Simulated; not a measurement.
All numbers below come from an electronic-structure code, DFT PBE, scalar-relativistic, plane waves, PAW. Settings: cutoff 420 eV, Γ-centred meshes spaced at most about 0.3 Å⁻¹, and about 0.25 Å⁻¹ or finer for metals (2π included), Gaussian smearing. No spin polarisation.

Temperature and zero-point effects are left out.

Question: Order these relaxed structures of Al4Te by energy, lowest first, with the energy over the lowest of them.
A.

```
CELL_PARAMETERS angstrom
-1.93083 1.93083 6.96613
1.93083 -1.93083 6.96613
1.93083 1.93083 -6.96613
ATOMIC_POSITIONS crystal
Al 0.25000 0.75000 0.50000
Al 0.75000 0.25000 0.50000
Al 0.39603 0.39603 0.00000
Al 0.60397 0.60397 0.00000
Te 0.00000 0.00000 0.00000
```

B.

```
CELL_PARAMETERS angstrom
5.02467 0.00000 0.00000
0.00000 5.02467 0.00000
0.00000 0.00000 5.02467
ATOMIC_POSITIONS crystal
Al 0.50000 0.50000 0.50000
Al 0.00000 0.50000 0.50000
Al 0.50000 0.00000 0.50000
Al 0.50000 0.50000 0.00000
Te 0.00000 0.00000 0.00000
```

C.

```
CELL_PARAMETERS angstrom
6.28754 0.00000 0.00000
0.00000 6.28754 0.00000
0.00000 0.00000 4.87400
ATOMIC_POSITIONS crystal
Al 0.20685 0.50000 0.50000
Al 0.79315 0.50000 0.50000
Al 0.50000 0.79315 0.50000
Al 0.50000 0.20685 0.50000
Te 0.50000 0.50000 0.00000
```

D.

```
CELL_PARAMETERS angstrom
-3.23040 3.23040 3.23040
3.23040 -3.23040 3.23040
3.23040 3.23040 -3.23040
ATOMIC_POSITIONS crystal
Al 0.50000 0.50000 0.50000
Al 0.50000 0.00000 0.00000
Al 0.00000 0.00000 0.50000
Al 0.00000 0.50000 0.00000
Te 0.00000 0.00000 0.00000
```

E.

```
CELL_PARAMETERS angstrom
3.43474 0.00000 0.00000
0.00000 3.43474 0.00000
0.00000 0.00000 9.18164
ATOMIC_POSITIONS crystal
Al 0.00000 0.00000 0.35658
Al 0.00000 0.00000 0.64342
Al 0.50000 0.50000 0.19984
Al 0.50000 0.50000 0.80016
Te 0.00000 0.00000 0.00000
```

Answer: A (0 meV/atom), E (100 meV/atom), B (249 meV/atom), C (395 meV/atom), D (561 meV/atom). Forms: A I4/mmm; E P4/mmm; B Pm-3m; C P4/mmm; D Im-3m. Counting Al atoms around Te (those within 1.25 times the shortest such distance or 1.15 times the sum of covalent radii; a plus sign parts nearer from farther groups; the shortest distance is added where it is long for a bond): A has Te 8 from 3.1 Å; E has Te 10; B has Te 12+8 from 3.6 Å; C has Te 8; D has Te 8. All come from invented guesses. Even the lowest of the cells shown lies +0.16 eV/atom against the elements.

Spin–orbit coupling, which can matter for Te, is left out. Cells relaxed within their symmetry can be saddle points. Some structure types and database cells were kept out of the candidates from the start, so a known form may be missing.
